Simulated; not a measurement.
Method: DFT PBE, scalar-relativistic, plane waves, PAW. Cutoff 420 eV, Γ-centred meshes of about 0.25 Å⁻¹ or finer for metals and 0.3 Å⁻¹ for insulators (2π included), Gaussian smearing. No spin polarisation.

This relaxed Zr2H cell comes from a structure search over trial cells.

```
Zr H
1.0
     4.64869    0.00000    0.00000
     0.00000    4.64869    0.00000
     0.00000    0.00000    4.64869
Zr H
4 2
Direct
  0.75000 0.25000 0.25000
  0.75000 0.75000 0.75000
  0.25000 0.75000 0.25000
  0.25000 0.25000 0.75000
  0.50000 0.50000 0.50000
  0.00000 0.00000 0.00000
```

Task: Is this structure dynamically stable?

Result: As far as tested, yes. The phonons on a 2×2×2 q mesh of the computed 6-atom cell show no imaginary mode. (Phonon run: 8×8×8 k mesh, Gaussian smearing of 0.10 eV.) After random moves of the atoms it relaxes back. The optical modes at Γ run from 117 to 1333 cm⁻¹, and the highest mode on the mesh lies at 1342 cm⁻¹. The cell is of the cuprite type. Around Zr lie 2 H at 2.01 Å and 12 Zr at 3.29 Å; H is surrounded by 4 Zr at 2.01 Å.

Phonons of metals hang on the k mesh and the smearing.

Wall-clock times, where recorded: PBE cell relaxation (6 atoms), 13 s on one thread; PBE phonon run, 1.7 min on 3 threads. They ran on Intel Xeon 6975P-C (Granite Rapids). This isn't a like-for-like benchmark. The hosts were shared, so the times are rough. The program was a development build.
